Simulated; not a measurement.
**Zn started on a Li site next to Li started in the widest void in rocksalt LiF, 65 atoms, charge +2**

All numbers below come from an electronic-structure code, DFT, PBEsol, PAW, plane waves.

Input file:

```yaml
crystal:
  lattice:
    - [8.015185, 0.000000, 0.000000]
    - [0.000000, 8.015185, 0.000000]
    - [0.000000, 0.000000, 8.015185]
  atoms:
    - { symbol: F, position: [0.244676, 0.002641, 0.002229] }
    - { symbol: F, position: [0.247268, 0.000555, 0.502292] }
    - { symbol: F, position: [0.248667, 0.500080, 0.995590] }
    - { symbol: F, position: [0.248397, 0.501196, 0.503390] }
    - { symbol: F, position: [0.747003, 0.001064, 0.999511] }
    - { symbol: F, position: [0.751995, 0.999119, 0.499960] }
    - { symbol: F, position: [0.751769, 0.500190, 0.001550] }
    - { symbol: F, position: [0.752073, 0.496446, 0.501052] }
    - { symbol: F, position: [0.999626, 0.246788, 0.997463] }
    - { symbol: F, position: [0.002503, 0.248859, 0.501631] }
    - { symbol: F, position: [0.005136, 0.754457, 0.999389] }
    - { symbol: F, position: [0.005250, 0.748503, 0.504645] }
    - { symbol: F, position: [0.500383, 0.253114, 0.996986] }
    - { symbol: F, position: [0.499530, 0.249830, 0.498705] }
    - { symbol: F, position: [0.497401, 0.752863, 0.999351] }
    - { symbol: F, position: [0.497721, 0.749251, 0.493804] }
    - { symbol: F, position: [0.995286, 0.001075, 0.248797] }
    - { symbol: F, position: [0.996915, 0.001550, 0.748690] }
    - { symbol: F, position: [0.004804, 0.498849, 0.248915] }
    - { symbol: F, position: [0.996405, 0.498091, 0.754480] }
    - { symbol: F, position: [0.499060, 0.997680, 0.249798] }
    - { symbol: F, position: [0.502136, 0.001712, 0.749661] }
    - { symbol: F, position: [0.499421, 0.502538, 0.245299] }
    - { symbol: F, position: [0.495597, 0.497476, 0.753661] }
    - { symbol: F, position: [0.250790, 0.248081, 0.247080] }
    - { symbol: F, position: [0.247765, 0.247304, 0.752048] }
    - { symbol: F, position: [0.252582, 0.754841, 0.250478] }
    - { symbol: F, position: [0.250639, 0.749674, 0.748399] }
    - { symbol: F, position: [0.747748, 0.252149, 0.246847] }
    - { symbol: F, position: [0.748236, 0.249192, 0.750581] }
    - { symbol: F, position: [0.753207, 0.746230, 0.251596] }
    - { symbol: F, position: [0.752685, 0.749764, 0.751695] }
    - { symbol: Li, position: [0.998984, 0.001305, 0.001580] }
    - { symbol: Li, position: [0.000533, 0.996179, 0.497881] }
    - { symbol: Li, position: [0.996665, 0.497846, 0.999728] }
    - { symbol: Li, position: [0.000665, 0.502407, 0.503054] }
    - { symbol: Li, position: [0.502781, 0.002805, 0.002462] }
    - { symbol: Li, position: [0.496629, 0.994634, 0.496340] }
    - { symbol: Li, position: [0.502570, 0.501499, 0.001184] }
    - { symbol: Li, position: [0.247234, 0.250392, 0.004277] }
    - { symbol: Li, position: [0.250425, 0.251308, 0.501160] }
    - { symbol: Li, position: [0.248692, 0.749468, 0.000748] }
    - { symbol: Li, position: [0.250010, 0.749146, 0.499980] }
    - { symbol: Li, position: [0.750733, 0.252158, 0.995704] }
    - { symbol: Li, position: [0.749021, 0.248059, 0.501394] }
    - { symbol: Li, position: [0.747794, 0.750719, 0.002755] }
    - { symbol: Li, position: [0.749672, 0.752310, 0.500716] }
    - { symbol: Li, position: [0.249450, 0.000258, 0.250746] }
    - { symbol: Li, position: [0.251057, 0.000459, 0.749330] }
    - { symbol: Li, position: [0.251050, 0.504322, 0.249995] }
    - { symbol: Li, position: [0.246646, 0.502199, 0.752882] }
    - { symbol: Li, position: [0.749662, 0.000613, 0.250265] }
    - { symbol: Li, position: [0.750185, 0.999314, 0.753996] }
    - { symbol: Li, position: [0.749699, 0.502258, 0.252230] }
    - { symbol: Li, position: [0.749720, 0.504059, 0.749716] }
    - { symbol: Li, position: [0.999607, 0.248675, 0.251446] }
    - { symbol: Li, position: [0.000118, 0.247916, 0.751484] }
    - { symbol: Li, position: [0.000787, 0.749717, 0.251678] }
    - { symbol: Li, position: [0.998342, 0.748786, 0.755567] }
    - { symbol: Li, position: [0.503613, 0.252449, 0.249704] }
    - { symbol: Li, position: [0.499343, 0.250636, 0.751179] }
    - { symbol: Li, position: [0.500558, 0.751469, 0.247291] }
    - { symbol: Li, position: [0.498875, 0.749710, 0.749331] }
    - { symbol: Li, position: [0.124339, 0.374969, 0.373744] }
    - { symbol: Zn, position: [0.502164, 0.498382, 0.496712] }
  symmetry: { detect: false }
kpoints:
  mp_grid: { grid: [1, 1, 1], shift: [0.25, 0.25, 0.25] }
hamiltonian:
  xc: pbesol
total_charge: 2
scf:
  occupations: { method: fermi_dirac, width: 0.01 }
relax:
  f_tol: 0.03
  max_steps: 80
  escape_saddle: false
  adjacent_minimum: "off"
output:
  forces: true
  eigenvalues: true
  populations: true
  charged_corrections: { epsilon: 9 }
  write_density: true
  write_potential: true
  elf: true
  volumetric_format: npy
```

Command:

```sh
dft run in.yaml --threads 8 --pin off --max-ram 13300MiB --runs-dir r --events-out ev --progress --plain
```

The program printed, less machine lines and repeats, with […] for rows cut from tables:

```
Pseudopotentials: kind: paw
Functional definition: PBEsol
  exchange = pbesol_x
  correlation = pbesol_c
Crystal: 65 atoms, lattice volume = 514.921 Å³
Basis set: ecut = 420 eV, 10059 PW (Γ), exchange–correlation on 108×108×108 points (8 copies of the dense FFT grid, shifted against one another)
Bands: 230, of which v1, the nominal top of the filled ones, is band 165 counted from 1 (164 counted from 0)
Symmetry: 1 space group operations
k-points: 1
Non-local potential: F, projectors of the file, l = 0: 2, l = 1: 2, l = 2: 1
Non-local potential: Li, projectors of the file, l = 0: 3, l = 1: 2, l = 2: 1
Non-local potential: Zn, projectors of the file, l = 0: 2, l = 1: 2, l = 2: 3, l = 3: 1
PAW form: soft (Blöchl's): semilocal exchange-correlation on the pseudo side does not see the compensation charge
PAW frozen core: F, regenerated for the run's functional, and the local potential with it (the file was generated under x = pbe(κ = 0.804, μ = 0.2195149727645171), c = pbe(β = 0.06672455060314922))
PAW frozen core: Zn, regenerated for the run's functional, and the local potential with it (the file was generated under x = pbe(κ = 0.804, μ = 0.2195149727645171), c = pbe(β = 0.06672455060314922))
PAW one-centre angular grid: F, 110 points (default); XC on 64 Gauss nodes
[…]
Initial density: superposition of atomic densities (neutral atoms scaled as one to the charged cell's electrons: chi_scale 0, normalization atom), corrected by the library's trained network
Initial wavefunctions: pseudopotential atomic-orbital guess
Functional: x = pbesol(κ = 0.804, μ = 0.12345679012345678), c = pbesol(β = 0.046)
SCF iter   1: F=—  HF=-35496.295597 eV  |F-HF|=—  |Δ(HF+E_count)|=         —  Δρ=8.55e-3  dr2=4.24e-1  ethr=1.77e-3  ⟨swp⟩=6.0  Hψ=969  notcnv=0  defer=30
preconditioner: auto → Resta (q_TF=auto, 2.533 Å⁻¹)  ε∞=2.8  [insulator: Δε(μ)=7.003 eV  Ē_g=19.815 eV  σ=0.010 eV  W_gap=1.00  n_scr=146 (ndim 8)  ℏωp=26.7 eV  f_vac=0.000  D(μ)=0.00/eV (n_scr^D=0)  ε∞_Penn≈2.8]
SCF iter   2: F=—  HF=-35496.174292 eV  |F-HF|=—  |Δ(HF+E_count)|=   1.21e-1  Δρ=3.70e-3  dr2=1.17e-1  ethr=1.28e-4  ⟨swp⟩=2.0  Hψ=372  notcnv=0  defer=58
[…]
SCF 1 converged in 7 iterations: F = -35496.128365 eV  dr2 = 4.44e-6
  greatest PAW one-centre occupation: 1.001 electrons in one spin orbital (limit 2), on the Li atom at site 63 (counted from 0), in its partial waves of l = 0
relax step   1: F+E_penalty+E_count = -35496.12836523 eV  Δ(F+E_penalty+E_count) = +0.000e0 eV  max|allowed force component| = 2.227e0 eV/Å  Δτ_max = 0.0000 Å  (7 SCF iters, dr2 threshold 2.25e-5 eV, accepted)
Initial density: handed on by an earlier stage of this run
Initial wavefunctions: those handed on with the density
[…]
preconditioner: auto → Resta (q_TF=auto, 2.533 Å⁻¹)  ε∞=2.8  [insulator: Δε(μ)=6.968 eV  Ē_g=19.848 eV  σ=0.010 eV  W_gap=1.00  n_scr=146 (ndim 8)  ℏωp=26.7 eV  f_vac=0.000  D(μ)=0.00/eV (n_scr^D=0)  ε∞_Penn≈2.8]
[…]
SCF 2 converged in 6 iterations: F = -35497.565023 eV  dr2 = 4.38e-6
relax step   2: F+E_penalty+E_count = -35497.56502315 eV  Δ(F+E_penalty+E_count) = -1.437e0 eV  max|allowed force component| = 1.559e0 eV/Å  Δτ_max = 0.0854 Å  (6 SCF iters, dr2 threshold 1.00e-4 eV, accepted)
[…]
preconditioner: auto → Resta (q_TF=auto, 2.533 Å⁻¹)  ε∞=2.8  [insulator: Δε(μ)=7.400 eV  Ē_g=19.845 eV  σ=0.010 eV  W_gap=1.00  n_scr=146 (ndim 8)  ℏωp=26.7 eV  f_vac=0.000  D(μ)=0.00/eV (n_scr^D=0)  ε∞_Penn≈2.8]
[…]
SCF 3 converged in 6 iterations: F = -35498.816994 eV  dr2 = 1.31e-5
relax step   3: F+E_penalty+E_count = -35498.81699368 eV  Δ(F+E_penalty+E_count) = -1.252e0 eV  max|allowed force component| = 4.900e-1 eV/Å  Δτ_max = 0.2000 Å  (6 SCF iters, dr2 threshold 1.00e-4 eV, accepted)
[…]
preconditioner: auto → Resta (q_TF=auto, 2.533 Å⁻¹)  ε∞=2.8  [insulator: Δε(μ)=7.445 eV  Ē_g=19.832 eV  σ=0.010 eV  W_gap=1.00  n_scr=146 (ndim 8)  ℏωp=26.7 eV  f_vac=0.000  D(μ)=0.00/eV (n_scr^D=0)  ε∞_Penn≈2.8]
[…]
SCF 4 converged in 6 iterations: F = -35499.028047 eV  dr2 = 8.13e-6
relax step   4: F+E_penalty+E_count = -35499.02804671 eV  Δ(F+E_penalty+E_count) = -2.111e-1 eV  max|allowed force component| = 3.150e-2 eV/Å  Δτ_max = 0.1330 Å  (6 SCF iters, dr2 threshold 2.37e-5 eV, accepted)
[…]
preconditioner: auto → Resta (q_TF=auto, 2.533 Å⁻¹)  ε∞=2.8  [insulator: Δε(μ)=7.394 eV  Ē_g=19.816 eV  σ=0.010 eV  W_gap=1.00  n_scr=146 (ndim 8)  ℏωp=26.7 eV  f_vac=0.000  D(μ)=0.00/eV (n_scr^D=0)  ε∞_Penn≈2.8]
[…]
SCF iter   5: F=—  HF=-35499.029700 eV  |F-HF|=—  |Δ(HF+E_count)|=   3.37e-6  Δρ=2.83e-5  dr2=2.29e-6  ethr=1.97e-9  ⟨swp⟩=2.0  Hψ=331  notcnv=0  defer=60
SCF iter   6: F=-35499.029700 eV  HF=-35499.029700 eV  |F-HF|=1.12e-8  |Δ(HF+E_count)|=   6.27e-7  Δρ=5.83e-6  dr2=9.72e-8  ethr=3.03e-11  ⟨swp⟩=13.0  Hψ=1567  notcnv=0
SCF 5 converged in 6 iterations: F = -35499.029700 eV  dr2 = 9.72e-8
relax step   5: F+E_penalty+E_count = -35499.02969963 eV  Δ(F+E_penalty+E_count) = -1.653e-3 eV  max|allowed force component| = 5.215e-3 eV/Å  Δτ_max = 0.0183 Å  (6 SCF iters, accepted)
SCF converged after 6 iterations
Free energy (F): -35499.029700 eV
Harris-Foulkes:  -35499.029700 eV  (|F-HF|=1.12e-8)
Internal energy: -35499.029700 eV  (E = F + TS)
E sigma→0 (E₀):  -35499.029700 eV
Fermi energy:    5.422239 eV
--- Per-component energies (eV) ---
  E_band       = -3620.054497
  E_kinetic    = 7481.264428
  E_local      = -22192.281280  (includes V_loc(G=0)·N_el)
  E_nonlocal   = 1931.246733
  E_hartree    = 7912.749061
  E_xc         = -3012.078086
  E_vxc        = -3766.494932  (∫ρ·V_xc dr)
  E_paw        = -8630.531692  (= ΣΔE_a)
  E_vpaw       = -2899.343436  (= ΣTr[D̂ρ^β])
  E_aug_tail   = 0.066185  (compensation charges beyond the density's cutoff)
  E_ewald      = -18991.620567
  E_core_change = 2.155519  (= ΣΔE_core)
  E_smearing   = -0.000000  (= −TS)
  E_closure    = 0.000000  (closes the sum)
  E_deformation_potential = 32.514325  (in the stress; not in F)
  Σ components = -35499.029700   (vs F -35499.029700, Δ=0.00e0)
--- Forces (eV/Å), atoms counted from 1 ---
  atom   1  F      0.00000231     0.00039405     0.00045545
  atom   2  F      0.00039447     0.00071992    -0.00003948
  atom   3  F      0.00044084    -0.00002513     0.00075789
  atom   4  F     -0.00521843    -0.00142266    -0.00165538
  atom   5  F      0.00058541     0.00057436     0.00055325
  atom   6  F     -0.00003869     0.00035279     0.00013290
  atom   7  F     -0.00009273     0.00000851     0.00037185
  atom   8  F      0.00061690     0.00055521     0.00041696
  atom   9  F      0.00000234     0.00005688    -0.00018616
  atom  10  F      0.00177956     0.00143376    -0.00215503
  atom  11  F     -0.00033699    -0.00014596     0.00001241
  atom  12  F      0.00047917    -0.00030184    -0.00026265
  atom  13  F      0.00019451    -0.00006822    -0.00001716
  atom  14  F     -0.00075764     0.00053358    -0.00104646
  atom  15  F     -0.00020445    -0.00078002     0.00046471
  atom  16  F     -0.00059811    -0.00072296    -0.00036279
  atom  17  F     -0.00001564    -0.00027179    -0.00007396
  atom  18  F     -0.00017723     0.00001936    -0.00002868
  atom  19  F      0.00158417    -0.00195384     0.00142979
  atom  20  F      0.00048606    -0.00017001    -0.00046280
  atom  21  F      0.00021549    -0.00004009    -0.00000967
  atom  22  F     -0.00022258     0.00043929    -0.00073501
  atom  23  F     -0.00075941    -0.00114721     0.00056360
  atom  24  F     -0.00060200    -0.00042681    -0.00078685
  atom  25  F     -0.00248020     0.00239498     0.00248319
  atom  26  F     -0.00006834     0.00007563    -0.00053258
  atom  27  F     -0.00008649    -0.00047136     0.00000287
  atom  28  F     -0.00005399    -0.00053334    -0.00055611
  atom  29  F     -0.00076415    -0.00060354    -0.00043645
  atom  30  F      0.00021751    -0.00042606     0.00031409
  atom  31  F      0.00011820     0.00038318    -0.00044119
  atom  32  F      0.00007708     0.00000412     0.00001915
  atom  33  Li    -0.00022060    -0.00011926    -0.00017580
  atom  34  Li     0.00009161    -0.00008035     0.00029032
  atom  35  Li     0.00009323     0.00031953    -0.00011219
  atom  36  Li    -0.00133921     0.00031168     0.00031309
  atom  37  Li     0.00012327    -0.00020032    -0.00016427
  atom  38  Li     0.00037777    -0.00032754     0.00004946
  atom  39  Li     0.00034842     0.00004431    -0.00033326
  atom  40  Li     0.00030803    -0.00032758     0.00028125
  atom  41  Li     0.00067286     0.00025080     0.00041235
  atom  42  Li     0.00025285     0.00044823    -0.00020419
  atom  43  Li     0.00035363    -0.00056262     0.00012959
  atom  44  Li    -0.00021081    -0.00048873    -0.00042773
  atom  45  Li    -0.00022298     0.00006583     0.00033435
  atom  46  Li    -0.00038987     0.00026675    -0.00038117
  atom  47  Li     0.00016325    -0.00091128     0.00073841
  atom  48  Li     0.00025672     0.00024796    -0.00035536
  atom  49  Li     0.00024375    -0.00018686     0.00044724
  atom  50  Li     0.00070429     0.00042103     0.00029514
  atom  51  Li     0.00026187     0.00012675    -0.00060089
  atom  52  Li    -0.00012294    -0.00040782    -0.00049073
  atom  53  Li    -0.00037113    -0.00033639     0.00025821
  atom  54  Li    -0.00037545     0.00027056     0.00009316
  atom  55  Li     0.00033849     0.00076399    -0.00077618
  atom  56  Li     0.00068815     0.00051731     0.00051657
  atom  57  Li     0.00004045    -0.00057911     0.00036972
  atom  58  Li     0.00006564     0.00045022    -0.00055428
  atom  59  Li     0.00008492     0.00022318     0.00018534
  atom  60  Li     0.00031344    -0.00057498    -0.00057133
  atom  61  Li     0.00022028    -0.00073213     0.00099567
  atom  62  Li     0.00015919     0.00101621    -0.00067502
  atom  63  Li     0.00053925     0.00215913     0.00212909
  atom  64  Li    -0.00192516    -0.00127634    -0.00106252
  atom  65  Zn     0.00356807     0.00082430     0.00090594
  max |Σ_I F_I| component: 1.92e-4 eV/Å
--- Charged-cell corrections in eV (Makov–Payne, q = +2.000 e, ε = 9.000) ---
  F (periodic)     = -35499.029700  (uncorrected; the corrections below are reported, never added to it)
  E_corr1          = +1.132741  (monopole, q²α_M/2εL)
  F Makov-Payne    = -35497.896959  (F + E_corr1; no measured alignment; for a localised charge, not one spread in a band: unchecked)
--- Band table (eV) ---
  k-point 0: bands = ["-39.2616", "-39.0909", "-39.0587", "-39.0235", "-38.9086", "-38.6259", "-38.6227", "-38.6098", "-38.6039", "-38.5737", "-38.5671", "-38.5582", "-38.5496", "-38.5417", "-38.5369", "-38.5368", "-38.4937", "-38.4639", "-38.4610", "-38.4418", "-38.4330", "-38.4272", "-38.4187", "-38.4177", "-38.4135", "-38.4100", "-38.4060", "-38.3949", "-38.3933", "-38.3762", "-38.3617", "-38.3 …
--- Relaxed structure (5 steps of the walk, 5 accepted, 0 SCFs on fresh bases) ---
  F+E_penalty+E_count = -35499.02969963 eV   max|allowed force component| = 5.215e-3 eV/Å
  atoms:
    - { symbol: F, position: [0.2498273951597335, 0.0004896558086411318, 0.0005542056385901822] }
    - { symbol: F, position: [0.251854569062008, -0.005240281064800112, 0.5016618909072428] }
    - { symbol: F, position: [0.25185517127896034, 0.5015966483220557, 0.9948208263069592] }
    - { symbol: F, position: [0.24631869872927245, 0.5017395407806522, 0.501820992594965] }
    - { symbol: F, position: [0.7494653243347564, 0.0004887263652516099, 1.0005561108905925] }
    - { symbol: F, position: [0.7493970738425356, 1.001465250677421, 0.4997255546160493] }
    - { symbol: F, position: [0.7493999409004928, 0.499667627425906, 0.001528999208218447] }
    - { symbol: F, position: [0.7501126373162225, 0.49965015183578154, 0.4997206447071275] }
    - { symbol: F, position: [0.9980546468915524, 0.24953949841020862, 0.9968257303827464] }
    - { symbol: F, position: [0.003332219354847645, 0.24956222665921954, 0.5018725978921702] }
    - { symbol: F, position: [0.0002899121489040416, 0.7496213766535974, 1.0005864732011265] }
    - { symbol: F, position: [-0.0019647320924318793, 0.7538315042690699, 0.5016730248524622] }
    - { symbol: F, position: [0.5000946713558387, 0.25136802127011154, 1.0006768347088981] }
    - { symbol: F, position: [0.49939010659325467, 0.24943747578037798, 0.5015309911403232] }
    - { symbol: F, position: [0.49962386090415545, 0.7493233373039364, 1.000388456985824] }
    - { symbol: F, position: [0.4999270983074849, 0.7498031849379247, 0.499716119912244] }
    - { symbol: F, position: [0.9980567711557136, -0.003237150389770929, 0.24961287759027687] }
    - { symbol: F, position: [1.000282952705821, 0.000519026081628969, 0.7496816332173734] }
    - { symbol: F, position: [0.00333971263714471, 0.5018022960020344, 0.2496189114258563] }
    - { symbol: F, position: [0.9980332162407819, 0.5016034154614728, 0.7539076325655165] }
    - { symbol: F, position: [0.5000936352350234, 1.0006127318994302, 0.2514295456921054] }
    - { symbol: F, position: [0.4996238133901143, 0.0003239936653583697, 0.7493854924080757] }
    - { symbol: F, position: [0.4993904652295824, 0.5014724785925213, 0.24950030801994874] }
    - { symbol: F, position: [0.49992720414820857, 0.4996538331371767, 0.7498686803874195] }
    - { symbol: F, position: [0.25238576211312436, 0.2501697387847227, 0.25022881299767463] }
    - { symbol: F, position: [0.2523181450956286, 0.25003738162393935, 0.7539149872572302] }
    - { symbol: F, position: [0.2523187307124669, 0.7538452915351153, 0.25010861054494027] }
    - { symbol: F, position: [0.2502831851945933, 0.7488276365343152, 0.7488926386921695] }
    - { symbol: F, position: [0.7460825177137689, 0.2509483287815129, 0.25100546672153373] }
    - { symbol: F, position: [0.7487311660989455, 0.25207346988534474, 0.748287037537392] }
    - { symbol: F, position: [0.7487383682731604, 0.7482193139764046, 0.25214022794119645] }
    - { symbol: F, position: [0.7488388819572784, 0.7485331680734202, 0.7485970185972559] }
    - { symbol: Li, position: [0.999200968216325, -0.00520201760251349, -0.005134836315247036] }
    - { symbol: Li, position: [-0.0010182675031077193, 0.9980017238289601, 0.501591476642267] }
    - { symbol: Li, position: [0.9989826733863442, 0.5015247733314747, 0.9980660901329154] }
    - { symbol: Li, position: [-0.024368364977691032, 0.5295980196325298, 0.5296760517278281] }
    - { symbol: Li, position: [0.5002578946241689, -0.00017800094207871993, -0.00011580121442248687] }
    - { symbol: Li, position: [0.504501110198154, 0.9953054293423054, 0.5005435394907098] }
    - { symbol: Li, position: [0.5045046182087701, 0.5004804763478035, -0.004628799129302485] }
    - { symbol: Li, position: [0.2496287400603376, 0.2474707531018113, -0.0017860410179981062] }
    - { symbol: Li, position: [0.2684447341882569, 0.21463836814574988, 0.5313234554098951] }
    - { symbol: Li, position: [0.24892413021679297, 0.7575790271549603, -0.005870901641298826] }
    - { symbol: Li, position: [0.24241108154227262, 0.7597675253408742, 0.5019118111379083] }
    - { symbol: Li, position: [0.7457316791701041, 0.24817729746290543, 0.9943446878379602] }
    - { symbol: Li, position: [0.7565209138832835, 0.24113010570836022, 0.5017561131791706] }
    - { symbol: Li, position: [0.7507887379387213, 0.7522125217062139, -0.00014939242636711735] }
    - { symbol: Li, position: [0.7534360904505608, 0.7635413310835107, 0.5006805935663492] }
    - { symbol: Li, position: [0.24963132464634463, -0.00184952159007586, 0.24753804992985606] }
    - { symbol: Li, position: [0.24892241960307068, -0.005936738772706378, 0.7576430371118918] }
    - { symbol: Li, position: [0.2684440839428091, 0.5312541151689795, 0.2146964714966499] }
    - { symbol: Li, position: [0.24241502521040367, 0.5018452789690647, 0.7598344746193391] }
    - { symbol: Li, position: [0.7457290948835188, -0.00572079808886681, 0.24824167422641452] }
    - { symbol: Li, position: [0.7507856299088297, 0.9997849955267811, 0.7522774265053528] }
    - { symbol: Li, position: [0.7565303890525931, 0.5016942842596458, 0.24119373745647577] }
    - { symbol: Li, position: [0.7534270556875639, 0.5006137690986402, 0.7636025514839232] }
    - { symbol: Li, position: [0.9698757172108623, 0.21932038402585663, 0.21938467870171244] }
    - { symbol: Li, position: [-0.0016188926185289774, 0.24709732348439334, 0.7545535645842897] }
    - { symbol: Li, position: [-0.0016150298231947715, 0.754485393785623, 0.2471639213480564] }
    - { symbol: Li, position: [0.9985811290924013, 0.7570864686566559, 0.757155178108372] }
    - { symbol: Li, position: [0.5017546986324499, 0.2406285011853347, 0.2406905498049548] }
    - { symbol: Li, position: [0.5039921327952209, 0.24130775337047744, 0.762462226647157] }
    - { symbol: Li, position: [0.5039956666302599, 0.7623953916879377, 0.2413708121557908] }
    - { symbol: Li, position: [0.500690941645422, 0.7587224670330804, 0.7587877264323014] }
    - { symbol: Li, position: [0.12465469098408825, 0.37242933212932516, 0.37249300014937753] }
    - { symbol: Zn, position: [0.5007310609236476, 0.5006333673470015, 0.5006955363162106] }
--- Löwdin populations: 65 sites ---
  site symbol       q [e]
     0      F      7.7119
     1      F      7.7151
[…]
    63     Li      2.2118
    64     Zn     10.4530
  spilling = 0.005898 (of n_electrons = 330.000000)
```

Total energies depend on the potentials used, so only differences within one code and one set of settings carry meaning.

One k point and one spin start were run, so the state needn't be the lowest, and an added charge can sit in a band of the host.

Time: 12 s of wall time on a shared host.

Hardware used: 8 threads of Intel Xeon 6975P-C. The machine was shared with other jobs. The program was a development build.
